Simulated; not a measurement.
# How far is this Zn2Cd3S5 from the hull?

The calculation used an electronic-structure code, DFT PBE, scalar-relativistic, plane waves, PAW. All cells share a 420 eV cutoff and Γ-centred k meshes spaced at most about 0.3 Å⁻¹ (2π included). No spin polarisation.

The zero of energy is the elements' standard structures at the same level; no fitted shifts are applied.

All energies are static (0 K, no zero-point motion). The reference form of S is held partly by dispersion forces, which this level lacks.

The competitors are the elements and 10 reference phases of this chemical system (from databases or known types, among them Cd2S, CdS, CdS2, Zn3Cd, Zn3CdS4, ZnCd3S4, ZnCdS2, ZnS), relaxed at the same level; other known phases may be missing.

The candidate was reached from: Zn and Cd ordered on zinc blende sites.

```cif
data_structure
_symmetry_space_group_name_H-M 'I-4m2'
_symmetry_Int_Tables_number 119
_cell_length_a 4.0349
_cell_length_b 4.0349
_cell_length_c 28.9179
_cell_angle_alpha 90.000
_cell_angle_beta 90.000
_cell_angle_gamma 90.000
_cell_volume 470.79
loop_
_atom_site_label
_atom_site_type_symbol
_atom_site_symmetry_multiplicity
_atom_site_Wyckoff_symbol
_atom_site_fract_x
_atom_site_fract_y
_atom_site_fract_z
_atom_site_occupancy
Zn1 Zn 4 f 0.00000 0.50000 0.15190 1
Cd1 Cd 4 f 0.50000 0.00000 0.44621 1
Cd2 Cd 2 d 0.50000 0.00000 0.25000 1
S1 S 4 e 0.50000 0.50000 0.30401 1
S2 S 4 e 0.00000 0.00000 0.39219 1
S3 S 2 a 0.00000 0.00000 0.00000 1
```

The lowest competing mixture at this composition:

| phase | space group | source | share of atoms | ΔE_f (eV/atom) |
| --- | --- | --- | --- | --- |
| CdS | P6_3mc (No. 186) | COD | 0.6000 | -0.660 |
| ZnS | F-43m (No. 216) | COD | 0.4000 | -0.822 |

Question: What are the hull's energy here, the candidate's formation energy and its margin?

Answer: The hull lies at -0.725 eV/atom, the weighted sum of the last column. The candidate has -0.708 eV/atom, which is 17 meV/atom above it. The candidate matches no cell in the subsets of the Crystallography Open Database and the Materials Project at hand. That margin is within the range where metastable phases are often made. Whether it is a true minimum wasn't tested by phonons.
